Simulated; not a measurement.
Level of theory: DFT PBE, scalar-relativistic, plane waves, PAW. Cutoff 420 eV, Γ-centred meshes of about 0.25 Å⁻¹ or finer for metals and 0.3 Å⁻¹ for insulators (2π included), Gaussian smearing. These runs have no spin polarisation.

This relaxed ScF₆ cell comes from a structure search over trial cells.

```xyz
14
Lattice="5.6979 0.0000 0.0000 -2.8490 4.9346 0.0000 0.0000 0.0000 9.1056" Properties=species:S:1:pos:R:3 pbc="T T T"
Sc    2.8490    1.6448    0.0000
Sc    0.0000    3.2897    0.0000
F     2.6129    0.0000    3.8855
F     3.0851    0.0000    5.2201
F     1.5425    2.6717    3.8855
F     1.3064    2.2628    5.2201
F    -1.5425    2.6717    5.2201
F    -1.3064    2.2628    3.8855
F     1.7244    2.9868    1.0733
F    -1.7244    2.9868    8.0323
F     2.2491    0.0000    1.0733
F     1.1246    1.9478    8.0323
F    -1.1246    1.9478    1.0733
F     3.4488    0.0000    8.0323
```

Wave vectors count in units of this cell's reciprocal vectors.

**Question.** Is this structure dynamically stable, and if not, what does it turn into?

**Answer.** No. The phonons on a 2×2×1 q mesh of the computed 14-atom cell go imaginary, to 39i cm⁻¹ at q = (0.00, 0.00, 0.00). With atoms moved at random and symmetry off, it falls by 12 meV/atom into P-1 (No. 2). Conventional cell: a = 5.645 Å, b = 5.652 Å, c = 9.066 Å, α = 87.1°, β = 87.1°, γ = 60.1°. Sc has 6 F at 2.05 Å; F on its first site is surrounded by 1 F at 1.42 Å; F on its second site has 1 F at 1.42 Å; around F on its third site lies 1 F at 1.42 Å; 3 more sites not described.

```cif
data_structure
_symmetry_space_group_name_H-M 'P 1'
_symmetry_Int_Tables_number 1
_cell_length_a 5.6454
_cell_length_b 5.6518
_cell_length_c 9.0658
_cell_angle_alpha 87.051
_cell_angle_beta 87.079
_cell_angle_gamma 60.052
_cell_volume 250.19
loop_
_atom_site_label
_atom_site_type_symbol
_atom_site_fract_x
_atom_site_fract_y
_atom_site_fract_z
_atom_site_occupancy
Sc1 Sc 0.66669 0.66675 0.99999 1
Sc2 Sc 0.33331 0.33325 0.00001 1
F1 F 0.20765 0.66510 0.42243 1
F2 F 0.12379 0.67188 0.57280 1
F3 F 0.53588 0.99646 0.42378 1
F4 F 0.46412 0.00354 0.57622 1
F5 F 0.79235 0.33490 0.57757 1
F6 F 0.87621 0.32811 0.42720 1
F7 F 0.60196 0.99344 0.11878 1
F8 F 0.00668 0.61425 0.88092 1
F9 F 0.38553 0.60126 0.11898 1
F10 F 0.39804 0.00656 0.88122 1
F11 F 0.99332 0.38575 0.11908 1
F12 F 0.61447 0.39874 0.88102 1
```

Weakly bound directions are ill-defined at this level, which has no dispersion term.

Wall time of the runs, where recorded: PBE cell relaxation (2 runs, 14 atoms), 63 s to 2.3 min each on 1 to 4 threads; PBE phonon run, 7.4 min on 3 threads. They ran on AMD EPYC 9R45 (Zen 5). Launch command of the longest: `dft run input.yaml --threads 3 --pin off --max-ram 7680MiB --backend cpu --events-out ev --progress --plain --runs-dir out`. The times give a sense of scale, and aren't a controlled comparison. The hosts were shared, and the program was a development build.
